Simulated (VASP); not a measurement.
Write the native input for VASP 6.6.1 that does the following.

* Task: single point
* Functional: PBE
* Potentials or basis: VASP PAW PBE potentials, release 64 (Ti_sv, Se)
* Cutoff: 520 eV
* k mesh: 6 × 6 × 3
* Occupations: gaussian, width 0.05 eV
* Spin: collinear spin, antiferromagnetic start
* Starting moments: [1.0, -1.0, 0.0, 0.0] μB
* Hubbard terms: Ti d U = 3 eV
* Supercell matrix: [1, 0, 0, 0, 1, 0, 0, 0, 2]
* Further INCAR settings: ALGO = Normal; EDIFF = 1e-07; NBANDS = 30

The structure of TiSe lies in POSCAR:

```
TiSe
1.0
    3.4034008100      0.0000000000      0.0000000000
    0.0000000000      3.4034008100      0.0000000000
    0.0000000000      0.0000000000      6.8068016200
Ti Se
2 2
Direct
    0.0000000000      0.0000000000      0.0000000000
    0.0000000000      0.0000000000      0.5000000000
    0.5000000000      0.5000000000      0.2500000000
    0.5000000000      0.5000000000      0.7500000000
```

The cell comes from a database or a generator and needn't be the stable form of this composition.

One way to write it, as run:

INCAR

```
SYSTEM = TiSe
ALGO     = Normal         ! electronic algorithm
EDIFF    = 1E-7           ! SCF threshold, eV
ENCUT    = 520            ! plane-wave cutoff, eV
GGA      = PE             ! functional
ISIF     = 2              ! what is computed and relaxed
ISMEAR   = 0              ! smearing method
ISPIN    = 2              ! spin polarisation
LASPH    = .TRUE.         ! aspherical terms in the spheres
LCHARG   = .FALSE.        ! write CHGCAR
LDAU     = .TRUE.         ! DFT+U
LDAUJ    = 0 0          
LDAUL    = 2 -1           ! shell
LDAUPRINT= 1            
LDAUTYPE = 2            
LDAUU    = 3 0            ! U, eV
LMAXMIX  = 4              ! l up to which the mixer works
LORBIT   = 11             ! projections on sites
LREAL    = .FALSE.        ! projectors in reciprocal space
LWAVE    = .FALSE.        ! write WAVECAR
MAGMOM   = 1 -1 0 0       ! initial moments
NBANDS   = 30             ! bands
NELM     = 100            ! most SCF steps
PREC     = Accurate       ! precision mode
SIGMA    = 0.05           ! smearing width, eV
```

KPOINTS

```
k-points
0
G
  6 6 3
  0 0 0
```

Potentials or basis: VASP PAW PBE potentials, release 64 (Ti_sv, Se).

Command:

```sh
$ cat potpaw_PBE.64/Ti_sv/POTCAR potpaw_PBE.64/Se/POTCAR > POTCAR
$ mpirun -np 1 vasp_std > vasp.out
```

It gave:

```json
{
 "Pressure": "-8.1 GPa",
 "Band gap on the k mesh": "none (metal or under the smearing width)",
 "Net moment": "0.00 μB per cell",
 "Site moments": "Ti +0.48, -0.48; Se +0.00 μB",
 "Valence electrons inside the program's atomic spheres": "Ti 9.99; Se 3.86"
}
```

It took 95 s on 1 thread of Intel(R) Xeon(R) Platinum 8488C (Sapphire Rapids), with other jobs on the host, peak memory 0.26 GiB.
